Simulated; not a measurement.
# What DFT gives for ZrAs

```
Zr As
1.0
     1.92139    3.48342    0.01988
    -1.92577    3.48595   -0.03066
     0.17095   -0.02107   13.29211
Zr As
4 4
Direct
  0.33762 0.33531 0.11662
  0.65826 0.66525 0.61493
  0.35035 0.30975 0.38635
  0.65902 0.66456 0.88248
  0.99240 0.00623 0.99926
  0.98745 0.00291 0.49498
  0.66775 0.67217 0.24772
  0.33578 0.34272 0.75251
```

Method: PBE, no spin polarisation; PAW, plane waves to 420 eV, 5×5×2 Γ-centred mesh, gaussian occupations (width 0.0108 eV), atoms fixed.

Task: Metal or insulator?

Result: Counting bands on this mesh leaves a gap of 0.08 eV, but it is narrow, so a finer mesh and a narrower smearing would have to settle it.

Task: What does the stress say?

Result: The pressure is -7.5 GPa (compression positive), so with the atoms held at these fractions the cell would first shrink; the forces are large, so a full relaxation may end otherwise. The principal stresses -9.9, -8.6, -3.9 GPa differ, so its shape would change too.

Task: Which atom feels the largest force, and which way?

Result: The largest is on As6: 1.01 eV/Å, components (0.67, 0.21, 0.73). It makes 164° with the line to a nearest neighbour, Zr3 at 2.61 Å, pointing away from it.

Task: Is it stable against the elements?

Result: -1.09 eV an atom against the elements' usual phases (free molecules for gases, crystals otherwise, with no correction for O₂ or N₂), so it is bound against them; other compounds may still compete. Relaxing would lower it.

Task: Describe some of the short contacts.

Result: Zr–As at 2.61 Å: least valence density 0.40 e/Å³ and ELF 0.36 there. Both are smooth PAW fields, read partly inside the augmentation spheres.

Origin: a known structure type with other elements, at an estimated volume, so it need not be a known compound. Caveats: the k mesh is coarse if the cell is a metal; the gap is not wide against the smearing.

Time and hardware: the run behind this (8 atoms in its input) needed 2 min on one thread (processor not recorded). The program was a development build.
